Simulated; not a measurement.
**ZrSi4Pd: start and end of a relaxation**

Recipe of this trial structure of ZrSi4Pd: random cell by space group and Wyckoff sites (P6/mmm, No. 191). The dimensions are guesses.

start.cif

```cif
data_structure
_symmetry_space_group_name_H-M 'P6/mmm'
_symmetry_Int_Tables_number 191
_cell_length_a 5.1146
_cell_length_b 5.1146
_cell_length_c 4.5115
_cell_angle_alpha 90.000
_cell_angle_beta 90.000
_cell_angle_gamma 120.000
_cell_volume 102.21
loop_
_atom_site_label
_atom_site_type_symbol
_atom_site_symmetry_multiplicity
_atom_site_Wyckoff_symbol
_atom_site_fract_x
_atom_site_fract_y
_atom_site_fract_z
_atom_site_occupancy
Zr1 Zr 1 a 0.00000 0.00000 0.00000 1
Si1 Si 4 h 0.33333 0.66667 0.67785 1
Pd1 Pd 1 b 0.00000 0.00000 0.50000 1
```

Level of theory: DFT PBE, scalar-relativistic, plane waves, PAW. Cutoff 420 eV, Gaussian smearing, Γ-centred meshes. Cell and atoms relax first on a coarse mesh and then on a finer one. In between, the cell is made exact in the group found at 0.06 Å. In metals the finer mesh still leaves noise of several meV/atom or more. The steps can't lower the symmetry of their start. No spin polarisation in the relaxation; trial moments died out in a coarse test.

end.cif

```cif
data_structure
_symmetry_space_group_name_H-M 'P6/mmm'
_symmetry_Int_Tables_number 191
_cell_length_a 4.3585
_cell_length_b 4.3585
_cell_length_c 5.7390
_cell_angle_alpha 90.000
_cell_angle_beta 90.000
_cell_angle_gamma 120.000
_cell_volume 94.41
loop_
_atom_site_label
_atom_site_type_symbol
_atom_site_symmetry_multiplicity
_atom_site_Wyckoff_symbol
_atom_site_fract_x
_atom_site_fract_y
_atom_site_fract_z
_atom_site_occupancy
Zr1 Zr 1 a 0.00000 0.00000 0.00000 1
Si1 Si 4 h 0.33333 0.66667 0.71442 1
Pd1 Pd 1 b 0.00000 0.00000 0.50000 1
```

The symmetry stays P6/mmm (No. 191). The volume per atom shrinks by 7.6 %, from 17.0 to 15.7 Å³. The shortest distance goes from 1.60 Å (Si–Si) to 2.46 Å (Si–Si). The ratio c/a of the conventional cell changes by a factor of 1.49. The energy falls by about 3.1 eV/atom (the start's value is from the coarse mesh).

```yaml
Volume_per_atom: 15.74 Å³
Density: 5.45 g/cm³
Formation_energy: −0.11 eV/atom
Gap_on_the_12×12×8_mesh_of_the_6-atom_cell: 0 eV (a metal)
```

The zero of energy is the elements' standard structures at the same level; no fitted shifts are applied.

The last run used Gaussian smearing of 0.10 eV. A structure relaxed within its symmetry needn't be a true minimum. In all, the 3 runs took 80 s on 1 thread of Intel(R) Xeon(R) 6975P-C (Granite Rapids), on a shared host. Another cell of ZrSi4Pd relaxed alike, in P4/mmm, lies 214 meV/atom lower, so this cell isn't the stable form at this level.
